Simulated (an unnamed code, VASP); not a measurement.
**SiS2: VASP beside the unnamed code**

```
Si S
1.0
     3.21643    0.00000    0.00000
    -1.60822    2.78551    0.00000
     0.00000    0.00000   32.00000
Si S
1 2
Direct
  0.00000 0.00000 0.50000
  0.33333 0.66667 0.54546
  0.33333 0.66667 0.45454
```

The cell was built by a generator and needn't be a form met in nature.

Alike in both runs: functional PBE; dispersion D3(BJ); k mesh 12 × 12 × 1; occupations gaussian, width 0.01 eV; no spin polarisation.

The unnamed code relaxed the structure, and its values are those at the end. VASP's run is a single point on that final structure, the one shown.

```csv
,VASP,unnamed code
version,VASP 6.6.1,unnamed code
potentials or method,"VASP PAW PBE potentials, release 64 (Si, S)","scalar-relativistic, plane waves, PAW"
plane-wave cutoff (eV),520,420
valence electrons in the cell,16,16
```

The unnamed code gave:

- gap on the k mesh at the Fermi level (eV): 0.13
- least direct gap on the mesh (eV): 1.11
- rms of the force components (eV/Å): 0.000

Estimate VASP's values.

gap on the k mesh at the Fermi level (eV): 0.13; least direct gap on the mesh (eV): 1.12; rms of the force components (eV/Å): 0.015.
